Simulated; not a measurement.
**Zn started on an O site next to O started in the widest void in spinel ZnAl2O4, 57 atoms, charge +2**

These are results of DFT, PBEsol, PAW, plane waves, not measurements.

Command:

```sh
dft run in.yaml --threads 8 --pin off --max-ram 13300MiB --runs-dir r --events-out ev --progress --plain
```

The input less its lattice and atoms:

```yaml
crystal:
  symmetry: { detect: false }
kpoints:
  mp_grid: { grid: [1, 1, 1], shift: [0.25, 0.25, 0.25] }
hamiltonian:
  xc: pbesol
total_charge: 2
scf:
  occupations: { method: fermi_dirac, width: 0.01 }
relax:
  f_tol: 0.03
  max_steps: 80
  escape_saddle: false
  adjacent_minimum: "off"
output:
  forces: true
  eigenvalues: true
  populations: true
  charged_corrections: { epsilon: 8.5 }
```

Start:

```xyz
57
Lattice="8.0908 0.0000 0.0000 0.0000 8.0908 0.0000 0.0000 0.0000 8.0908" Properties=species:S:1:pos:R:3 pbc="T T T"
Zn    7.0570    3.0042    3.0244
Zn    3.0218    7.0828    3.0154
Zn    3.0421    3.0261    7.1264
Zn    1.0206    1.0176    1.0179
Zn    7.1036    7.0916    7.0821
Zn    3.9359    3.9663    2.1629
Zn    5.0190    5.0552    1.0024
Zn    5.0263    1.0044    5.0599
Zn    0.9786    5.0674    5.0599
Al    4.0614    0.0145    8.0829
Al    6.0581    2.0442    0.0150
Al    6.0704    0.0211    2.0135
Al    8.0686    4.0913    0.0176
Al    2.0381    6.1032    8.0881
Al    0.0495    8.0763    4.0475
Al    4.0294    4.0595    4.0627
Al    2.0320    2.0430    4.0578
Al    2.0140    4.0360    2.0481
Al    4.0088    2.0273    2.0620
Al    6.0927    6.0947    4.0507
Al    2.0150    0.0191    6.0772
Al    6.0675    4.0801    6.0885
Al    0.0163    6.0799    2.0697
Al    8.0794    2.0422    6.0842
Al    4.0393    6.0660    6.0670
O     4.1080    0.1020    1.9011
O     5.9601    1.9112    1.9013
O     4.1933    1.9577    0.0766
O     5.9957    0.0932    0.1231
O     0.1279    4.1361    1.8893
O     1.9352    5.9388    1.9098
O     0.1002    6.0045    0.1503
O     1.9372    4.1514    0.1090
O     0.1392    0.0934    5.9746
O     1.9261    1.9398    5.9911
O     0.0825    1.8916    4.1720
O     1.8884    0.1249    4.1838
O     2.1195    2.1328    2.1542
O     3.9229    2.1562    3.9413
O     2.1373    3.9460    3.9270
O     4.1787    4.1684    5.9764
O     5.9610    5.9211    5.9357
O     4.1679    5.9626    4.1551
O     5.9646    4.1441    4.1397
O     6.1544    6.1654    2.1253
O     8.0073    7.9527    2.1503
O     7.9488    6.2041    3.9296
O     6.1568    7.9908    3.9451
O     6.1536    2.1278    6.1681
O     7.9464    3.9213    6.1975
O     7.9786    2.0835    7.9888
O     6.1907    3.9437    7.9983
O     2.1485    6.2088    6.2125
O     3.9565    7.9935    6.1561
O     3.9305    6.1930    7.9569
O     2.1020    7.9727    7.9218
O     4.9509    2.9520    6.7626
```

Steps:

| step | energy less the first (eV) | largest force component (eV/Å) |
| --- | --- | --- |
| start | 0.000 | 10.821 |
| 1 | -7.766 | 5.824 |
| 2 | -12.305 | 2.537 |
| 3 | -13.934 | 1.489 |
| 4 | -14.935 | 1.194 |
| 5 | -15.470 | 0.955 |
| 6 | -15.844 | 0.440 |
| 7 | -15.973 | 0.531 |
| 8 | -16.096 | 0.305 |
| 9 | -16.124 | 0.081 |
| 10 | -16.128 | 0.053 |
| 11 | -16.129 | 0.019 |

A structure on the way, about -15.84 eV from the start:

```xyz
57
Lattice="8.0908 0.0000 0.0000 0.0000 8.0908 0.0000 0.0000 0.0000 8.0908" Properties=species:S:1:pos:R:3 pbc="T T T"
Zn    7.0153    3.0283    3.1182
Zn    2.9589    7.0468    3.0699
Zn    3.0572    3.0378    7.1538
Zn    0.9982    0.9957    1.0467
Zn    7.1593    7.2083    7.0526
Zn    4.3452    4.5227    1.7858
Zn    5.7075    5.7189    0.3462
Zn    4.8491    0.8673    4.8995
Zn    0.9760    5.0650    5.0979
Al    3.9928    0.0069    0.0443
Al    6.0623    1.9682    0.0898
Al    6.0694    0.0002    2.0880
Al    8.0831    4.0037    0.0248
Al    1.9613    6.0647    0.0253
Al    0.0056    0.0135    4.0719
Al    3.9713    4.0438    4.2772
Al    1.9870    2.0396    4.0576
Al    1.8172    4.0206    2.0640
Al    3.9863    1.8754    2.0569
Al    6.0381    6.0936    4.0752
Al    2.0246    0.0119    6.1002
Al    6.0639    4.1719    6.0712
Al    8.0744    6.0801    2.0824
Al    0.0978    2.0153    6.1130
Al    3.9554    6.1210    6.0788
O     4.1298    0.0523    1.9750
O     5.9175    1.8977    1.9681
O     4.1468    1.8777    0.1954
O     5.9306    0.0086    0.2194
O     0.0051    4.1559    1.9466
O     1.8628    5.9266    1.9340
O     0.0286    5.9456    0.1383
O     1.8599    4.1578    0.1574
O     0.1895    0.1174    5.9626
O     1.9521    1.9399    5.9724
O     0.1020    1.9273    4.1956
O     1.9219    0.1456    4.1711
O     2.1215    2.1778    2.1377
O     3.8840    2.2056    3.8722
O     2.1124    3.9669    3.9241
O     4.0287    4.3008    6.0543
O     5.9404    6.0227    6.0350
O     4.1314    5.9834    4.1886
O     5.8890    4.2226    4.1907
O     6.1632    6.1665    2.1650
O     7.9735    7.9780    2.1780
O     7.9473    6.1790    3.9708
O     6.1706    7.9686    3.9481
O     6.3661    1.4983    6.3480
O     7.9057    3.8777    6.1745
O     7.9870    2.1364    8.0365
O     6.1878    3.9074    7.9669
O     2.0663    6.1998    6.2223
O     3.8844    7.9816    6.2256
O     3.8954    6.1902    8.0156
O     2.1135    7.9683    8.0283
O     5.3445    2.5025    6.0173
```

End:

```
Zn Al O
1.0
     8.09081    0.00000    0.00000
     0.00000    8.09081    0.00000
     0.00000    0.00000    8.09081
Zn Al O
9 16 32
Direct
  0.86506 0.37527 0.39118
  0.36482 0.87116 0.37698
  0.37762 0.37597 0.88463
  0.12492 0.11920 0.13461
  0.87961 0.90218 0.86160
  0.52997 0.56954 0.19688
  0.72631 0.71618 0.03358
  0.58782 0.10443 0.59992
  0.11764 0.62462 0.63321
  0.49505 0.99913 0.00921
  0.75393 0.24570 0.02143
  0.74627 0.99957 0.26367
  0.99624 0.49410 0.00317
  0.23958 0.75026 0.00376
  0.00172 0.00189 0.50448
  0.48942 0.50572 0.51621
  0.24464 0.25374 0.50165
  0.22376 0.49777 0.25534
  0.49173 0.24068 0.25235
  0.74406 0.75355 0.50525
  0.25477 0.00026 0.75362
  0.74264 0.50687 0.74739
  0.99355 0.75008 0.26101
  0.01473 0.24816 0.75993
  0.48920 0.75109 0.75526
  0.50811 0.01189 0.24522
  0.73082 0.23411 0.24818
  0.51633 0.23273 0.02048
  0.73300 0.99706 0.03211
  0.99827 0.51467 0.24113
  0.22548 0.73475 0.23838
  0.99554 0.73537 0.01696
  0.22807 0.51588 0.01819
  0.03078 0.01303 0.73603
  0.24380 0.23892 0.73970
  0.01269 0.23770 0.52127
  0.23975 0.01879 0.51527
  0.26053 0.27080 0.26353
  0.47601 0.27671 0.47654
  0.25820 0.49245 0.48517
  0.50221 0.52440 0.74350
  0.73124 0.74030 0.75051
  0.50726 0.74244 0.52088
  0.72522 0.52691 0.51363
  0.75549 0.76206 0.26930
  0.98238 0.98480 0.27199
  0.98055 0.76468 0.49432
  0.76110 0.98416 0.49413
  0.79504 0.19081 0.80344
  0.97609 0.47781 0.76628
  0.99200 0.26404 0.00159
  0.75690 0.47847 0.98295
  0.25766 0.76329 0.77150
  0.48422 0.98199 0.77347
  0.48479 0.75806 0.99888
  0.26217 0.98316 0.99299
  0.69563 0.29198 0.69945
```

Self-consistency was reached.

Time: 30 s of wall time on a shared host.

Problem. How much energy did the relaxation gain, and which atom moved most?

Solution. 16.13 eV in 11 steps, from a start with small random displacements (neighbours that lie too close to an added atom are first pushed off); atom 57 (O) moved 1.42 Å, the median atom 0.11 Å (drift of the whole cell removed).

The one k point has no symmetry partners, which can distort the end along one axis.

Hardware used: 8 threads of Intel Xeon 6975P-C. The machine was shared with other jobs. The program was a development build.
